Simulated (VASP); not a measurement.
# InGaAs2 (Ima2) in VASP: notebook

One crystal, InGaAs2, is run at these levels: LDA, PBEsol; tasks: relaxation of cell and atoms.

Everything below comes from runs of VASP 6.6.1. Logs are shortened: lines on timing, memory, paths and dates and some standing lists are left out, and cuts for length are marked.

## Step 1: Starting point

Symmetry: Ima2, No. 46, orthorhombic system. The conventional cell has a = 8.287 Å, b = 8.287 Å, c = 11.720 Å, α = 90.00°, β = 90.00°, γ = 90.00°. Around In (site symmetry m) lie 4 As at 2.54 Å. In (site symmetry 2) is surrounded by 4 As at 2.54 Å. Ga (site symmetry m) is surrounded by 4 As at 2.54 Å. Around Ga (site symmetry 2) lie 4 As at 2.54 Å. As (site symmetry m) is surrounded by 3 In at 2.54 Å and 1 Ga at 2.54 Å. As (site symmetry m) is surrounded by 1 In at 2.54 Å and 3 Ga at 2.54 Å. As (site symmetry 1) has 2 In at 2.54 Å and 2 Ga at 2.54 Å as nearest neighbours.

The cell comes from a database or a generator and needn't be the stable form of this composition.

## Step 2: Relaxation of cell and atoms, LDA

Contents of INCAR:

```
SYSTEM = InGaAs2
PREC     = Accurate       ! precision mode
ENCUT    = 520            ! plane-wave cutoff, eV
EDIFF    = 1E-6           ! SCF threshold, eV
ISMEAR   = 0              ! smearing method
SIGMA    = 0.03           ! smearing width, eV
LREAL    = .False.        ! projectors in reciprocal space
LASPH    = .True.         ! aspherical terms in the spheres
NELM     = 100            ! most SCF steps
ALGO     = Fast           ! electronic algorithm
ISIF     = 3              ! what is computed and relaxed
LWAVE    = .False.        ! write WAVECAR
LCHARG   = .False.        ! write CHGCAR
GGA      = CA             ! functional
IBRION   = 2              ! ionic algorithm
NSW      = 40             ! ionic steps
EDIFFG   = -0.005         ! ionic threshold
```

Contents of KPOINTS:

```
Automatic mesh
0
Gamma
  4 4 4
  0 0 0
```

Contents of POSCAR:

```
InGaAs2
1.0
    0.0000000000      5.8600000000      5.8600000000
    5.8600000000      0.0000000000      5.8600000000
    5.8600000000      5.8600000000      0.0000000000
In Ga As
4 4 8
Direct
    0.0000000000      0.0000000000      0.0000000000
    0.0000000000      0.5000000000      0.0000000000
    0.5000000000      0.0000000000      0.0000000000
    0.5000000000      0.5000000000      0.5000000000
    0.0000000000      0.0000000000      0.5000000000
    0.0000000000      0.5000000000      0.5000000000
    0.5000000000      0.0000000000      0.5000000000
    0.5000000000      0.5000000000      0.0000000000
    0.1250000000      0.1250000000      0.1250000000
    0.1250000000      0.1250000000      0.6250000000
    0.1250000000      0.6250000000      0.1250000000
    0.1250000000      0.6250000000      0.6250000000
    0.6250000000      0.1250000000      0.1250000000
    0.6250000000      0.1250000000      0.6250000000
    0.6250000000      0.6250000000      0.1250000000
    0.6250000000      0.6250000000      0.6250000000
```

Potentials or basis: VASP PAW LDA potentials, release 64 (In_d, Ga_d, As).

Launch:

```bash
$ cat potpaw_LDA.64/In_d/POTCAR potpaw_LDA.64/Ga_d/POTCAR potpaw_LDA.64/As/POTCAR > POTCAR
$ mpirun -np 1 vasp_std > vasp.out
```

OUTCAR:

```text
SYSTEM = InGaAs2
   PREC = Accurate
   ENCUT = 520
   EDIFF = 1E-6
   ISMEAR = 0
   LREAL = .False.
   LASPH = .True.
   NELM = 100
   ISIF = 3
   GGA = CA
   IBRION = 2
   NSW = 40
   EDIFFG = -0.005

 ion  position               nearest neighbor table
   1  0.000  0.000  0.000-   9 2.54  10 2.54  11 2.54  13 2.54
   2  0.000  0.500  0.000-   9 2.54  11 2.54  12 2.54  15 2.54
   3  0.500  0.000  0.000-   9 2.54  13 2.54  14 2.54  15 2.54
   4  0.500  0.500  0.500-  12 2.54  14 2.54  15 2.54  16 2.54
   5  0.000  0.000  0.500-   9 2.54  10 2.54  12 2.54  14 2.54
   6  0.000  0.500  0.500-  10 2.54  11 2.54  12 2.54  16 2.54
[... 8 lines left out ...]
  15  0.625  0.625  0.125-   2 2.54   3 2.54   4 2.54   8 2.54
  16  0.625  0.625  0.625-   4 2.54   6 2.54   7 2.54   8 2.54

  LATTYP: Found a face centered cubic cell.
 ALAT       =    11.7200000000

  Lattice vectors:

 A1 = (   0.0000000000,   5.8600000000,   5.8600000000)
 A2 = (   5.8600000000,   0.0000000000,   5.8600000000)
 A3 = (   5.8600000000,   5.8600000000,   0.0000000000)

Analysis of symmetry for initial positions (statically):
=====================================================================
 Subroutine PRICEL returns:
 Original cell was already a primitive cell.

 Routine SETGRP: Setting up the symmetry group for a
 face centered cubic supercell.

 Subroutine GETGRP returns: Found  4 space group operations
 (whereof  2 operations were pure point group operations)
 out of a pool of 48 trial point group operations.

The static configuration has the point symmetry C_1h.
 The point group associated with its full space group is C_2v.

Analysis of symmetry for dynamics (positions and initial velocities):
=====================================================================
 Subroutine PRICEL returns:
 Original cell was already a primitive cell.

 Routine SETGRP: Setting up the symmetry group for a
 face centered cubic supercell.

 Subroutine GETGRP returns: Found  4 space group operations
 (whereof  2 operations were pure point group operations)
 out of a pool of 48 trial point group operations.

The dynamic configuration has the point symmetry C_1h.
 The point group associated with its full space group is C_2v.

 Subroutine INISYM returns: Found  4 space group operations
 (whereof  2 operations are pure point group operations),
 and found     1 'primitive' translations

----------------------------------------------------------------------------------------

                                     Primitive cell

  volume of cell :     402.4601

  direct lattice vectors                    reciprocal lattice vectors
[... 150 lines left out ...]

 number of electron     144.0000012 magnetization

 Free energy of the ion-electron system (eV)
  ---------------------------------------------------
  ext. energy  EPLUGINS =         0.00000000
  ---------------------------------------------------
  free energy    TOTEN  =       -73.70022876 eV

  energy without entropy =      -73.69950843  energy(sigma->0) =      -73.69986859

 E-fermi :   4.1144     XC(G=0):  -9.6350

 val. band max:        4.1070835949   @ k =   0.0000   0.0000   0.0000
 cond. band min:       4.5062509821   @ k =   0.0000   0.0000   0.0000
 fundamental gap:      0.3991673872
 Fermi energy:         4.1144093381

 k-point     1 :       0.0000    0.0000    0.0000
  band No.  band energies     occupation
      1     -10.8318      2.00000
      2     -10.8275      2.00000
      3     -10.8223      2.00000
      4     -10.8059      2.00000
      5     -10.7990      2.00000
      6     -10.7902      2.00000
[... 1555 lines left out ...]
     83       7.4831      0.00000
     84       7.4945      0.00000
 [bands above 84 left out]

------------------------ aborting loop because EDIFF is reached ----------------------------------------

  FORCE on cell =-STRESS in cart. coord.  units (eV):
  Direction    XX          YY          ZZ          XY          YZ          ZX
  --------------------------------------------------------------------------------------
  -------------------------------------------------------------------------------------
  Total       -0.9345215     -0.9345215     -0.8664137     -0.0363805      0.0000000      0.0000000
  in kB       -3.7202919     -3.7202919     -3.4491577     -0.1448292      0.0000000      0.0000000
  external PRESSURE =      -3.6299139 kB  Pullay stress =       0.0000000 kB
[... 131 lines left out ...]
  FREE ENERGIE OF THE ION-ELECTRON SYSTEM (eV)
  ---------------------------------------------------
  free  energy   TOTEN  =       -74.2400850365 eV

  energy  without entropy=      -74.2396557603  energy(sigma->0) =      -74.23987040

[... ionic steps 4 to 11 ...]

--------------------------------------- Ionic step       12  -------------------------------------------

 number of electron     143.9999963 magnetization

------------------------ aborting loop because EDIFF is reached ----------------------------------------
[... 95 lines left out ...]
--------------------------------------- Ionic step       14  -------------------------------------------

 number of electron     143.9999963 magnetization

 Free energy of the ion-electron system (eV)
  ---------------------------------------------------
  ext. energy  EPLUGINS =         0.00000000
  ---------------------------------------------------
  free energy    TOTEN  =       -74.25051055 eV

  energy without entropy =      -74.25007953  energy(sigma->0) =      -74.25029504

 E-fermi :   4.3010     XC(G=0):  -9.7162

 val. band max:        4.2874256233   @ k =   0.0000   0.0000   0.0000
 cond. band min:       4.3145747295   @ k =   0.0000   0.0000   0.0000
 fundamental gap:      0.0271491062
 Fermi energy:         4.3010003858

 k-point     1 :       0.0000    0.0000    0.0000
  band No.  band energies     occupation
      1     -10.7966      2.00000
      2     -10.7956      2.00000
      3     -10.7929      2.00000
      4     -10.7819      2.00000
      5     -10.7610      2.00000
      6     -10.7484      2.00000
[... 1555 lines left out ...]
     83       7.7952      0.00000
     84       7.7952      0.00000
 [bands above 84 left out]

------------------------ aborting loop because EDIFF is reached ----------------------------------------

  FORCE on cell =-STRESS in cart. coord.  units (eV):
  Direction    XX          YY          ZZ          XY          YZ          ZX
  --------------------------------------------------------------------------------------
  -------------------------------------------------------------------------------------
  Total        0.0581997      0.0581997      0.0254984      0.0141191      0.0000000     -0.0000000
  in kB        0.2358722      0.2358722      0.1033401      0.0572219      0.0000000     -0.0000000
  external PRESSURE =       0.1916948 kB  Pullay stress =       0.0000000 kB
[... 31 lines left out ...]
  FREE ENERGIE OF THE ION-ELECTRON SYSTEM (eV)
  ---------------------------------------------------
  free  energy   TOTEN  =       -74.2505105510 eV

  energy  without entropy=      -74.2500795311  energy(sigma->0) =      -74.25029504

 reached required accuracy - stopping structural energy minimisation
```

Run time: 1.7 h. Hardware: 1 thread of Intel Xeon 6975P-C (Granite Rapids), shared host; peak memory 0.73 GiB.

What came out:

| Item | Value |
| --- | --- |
| Free energy | -74.2505 eV |
| Relaxed volume | 24.71 Å³/atom |
| Relaxed cell | a = 8.235 Å, b = 8.235 Å, c = 8.249 Å, α = 59.95°, β = 59.95°, γ = 60.04° |
| Space group after relaxing (to 0.05 Å) | Ima2 (No. 46) |
| Energy gained by relaxing | 34.4 meV/atom |
| Ionic steps | 14 |
| Pressure after relaxing | 0.0 GPa |
| Largest force after relaxing | 0.004 eV/Å |
| Band gap on the k mesh | 0.03 eV, direct |

Forces in eV/Å, atoms in the order of the input:
```
In   0.001  0.001  0.004
In   0.000  0.000 -0.001
In   0.000  0.000 -0.001
In  -0.001 -0.001  0.004
Ga   0.002  0.002  0.001
Ga   0.000  0.000 -0.002
Ga   0.000  0.000 -0.002
Ga  -0.002 -0.002  0.001
As   0.002  0.002 -0.002
As   0.001  0.001  0.000
As   0.003  0.000 -0.001
As  -0.003  0.000 -0.001
As   0.000  0.003 -0.001
As   0.000 -0.003 -0.001
As  -0.002 -0.002 -0.002
As  -0.001 -0.001  0.000
```

The path:
```
step  energy change (eV)  largest force (eV/Å)  pressure (GPa)  volume (Å³)
   1              0.0000                1.3090           -0.36       402.46
   2             -0.4301                0.6101           -0.35       399.15
   3             -0.5399                0.2419           -0.11       396.36
   4             -0.5401                0.2330           -0.12       396.48
   5             -0.5488                0.0670            0.08       395.16
   6             -0.5492                0.0602            0.13       394.84
   7             -0.5500                0.0244            0.04       396.01
   8             -0.5499                0.0286           -0.12       396.18
   9             -0.5500                0.0244           -0.07       396.04
  10             -0.5502                0.0060            0.00       395.27
  11             -0.5503                0.0057            0.00       395.36
  12             -0.5503                0.0061            0.00       395.38
  13             -0.5503                0.0051            0.03       395.29
  14             -0.5503                0.0044            0.02       395.33
```

Final structure:
```
CELL_PARAMETERS angstrom
0.00302 5.82956 5.81639
5.82956 0.00302 5.81639
5.83258 5.83258 0.00000
ATOMIC_POSITIONS crystal
In 0.99996 0.99996 0.99892
In 0.00077 0.50077 0.99923
In 0.50077 0.00077 0.99923
In 0.49996 0.49996 0.50115
Ga 0.99984 0.99984 0.50052
Ga 0.00004 0.50004 0.49996
Ga 0.50004 0.00004 0.49996
Ga 0.49984 0.49984 0.99980
As 0.11963 0.11963 0.14087
As 0.12961 0.12961 0.61107
As 0.13497 0.61516 0.13489
As 0.11516 0.63497 0.61497
As 0.61516 0.13497 0.13489
As 0.63497 0.11516 0.61497
As 0.61963 0.61963 0.11987
As 0.62961 0.62961 0.62972
```

Caveat: spin-orbit coupling is left out, which moves the levels of the heavy elements. As with any semilocal functional, this LDA gap is likely too small.

(Continued in part 2 of 2.)
